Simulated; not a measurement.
BeH2O2: ¹⁷O NMR of the central transition

Cell: a computed structure from the Materials Project (it need not be an observed phase) whose atoms were relaxed with PBE, the cell held.

```yaml
crystal:
  lattice:
    - [4.83632, 0.00000, 0.00000]
    - [0.00000, 4.84435, 0.00000]
    - [0.00000, 0.00000, 5.79268]
  atoms:
    - { symbol: Be, position: [0.57945, 0.17076, 0.87493] }
    - { symbol: Be, position: [0.07945, 0.32924, 0.12507] }
    - { symbol: Be, position: [0.92055, 0.82924, 0.37493] }
    - { symbol: Be, position: [0.42055, 0.67076, 0.62507] }
    - { symbol: H, position: [0.50190, 0.42377, 0.19442] }
    - { symbol: H, position: [0.00190, 0.07623, 0.80558] }
    - { symbol: H, position: [0.99810, 0.57623, 0.69442] }
    - { symbol: H, position: [0.49810, 0.92377, 0.30558] }
    - { symbol: H, position: [0.67363, 0.74911, 0.94468] }
    - { symbol: H, position: [0.17363, 0.75089, 0.05532] }
    - { symbol: H, position: [0.82637, 0.25089, 0.44468] }
    - { symbol: H, position: [0.32637, 0.24911, 0.55532] }
    - { symbol: O, position: [0.41494, 0.27439, 0.10663] }
    - { symbol: O, position: [0.91494, 0.22561, 0.89337] }
    - { symbol: O, position: [0.08506, 0.72561, 0.60663] }
    - { symbol: O, position: [0.58506, 0.77439, 0.39337] }
    - { symbol: O, position: [0.52433, 0.83576, 0.85637] }
    - { symbol: O, position: [0.02433, 0.66424, 0.14363] }
    - { symbol: O, position: [0.97567, 0.16424, 0.35637] }
    - { symbol: O, position: [0.47567, 0.33576, 0.64363] }
```

Atom numbers follow the list; atoms alike are taken as one site, whose name carries the number of the first.

The numbers come from a DFT calculation (PBE, plane waves and PAW (field gradients read without the response of the frozen cores, which leaves them typically 4 to 6 % off), scalar-relativistic, 420 eV cutoff, Γ-centred 4×4×4 k-points, Fermi–Dirac smearing 0.02 eV).

¹⁷O has I = 5/2 and Q = -25.58 mb (Pyykkö 2018); at 16.4 T its Larmor frequency is ν₀ = 94.7 MHz. Only the quadrupole interaction is simulated: positions count from each site's isotropic chemical shift, and J coupling is left out, as are shift anisotropy and dipolar coupling, which fast spinning averages.

Question: Give C_Q, η, the quadrupolar product P_Q = |C_Q|(1 + η²/3)^½, the second-order isotropic shift and the breadth of the pattern (fast magic-angle spinning) for each O site.

Answer: 

| site | first shell | C_Q (MHz) | η | P_Q (MHz) | δ_QIS (ppm) | breadth (kHz) |
| --- | --- | --- | --- | --- | --- | --- |
| O13 | 1 H at 0.98 Å, 2 Be at 1.64–1.65 Å; also 1 H at 2.09 Å | -7.29 | 0.57 | 7.68 | -39.4 | 8.65 |
| O17 | 1 H at 0.98 Å, 2 Be at 1.64–1.65 Å; also 1 H at 2.09 Å | -7.28 | 0.58 | 7.67 | -39.4 | 8.65 |

δ_QIS = −(ν_Q²/30ν₀²)[I(I+1) − 3/4](1 + η²/3) × 10⁶ ppm with ν_Q = 3|C_Q|/[2I(2I−1)]; it falls as 1/B₀² in ppm, and the breadth as 1/B₀ in kHz.

At O13 and O17 V_zz points along its shortest bond, to H (within 3°) in each case.

The run behind this (20 atoms in its input) took 22 s on one thread of Arm Neoverse V2. Launch command: `dft run input.yaml --threads 1 --pin off --max-ram 2560MiB --backend cpu --events-out ev --progress --plain --runs-dir out`. The host was shared, and the program was a development build.
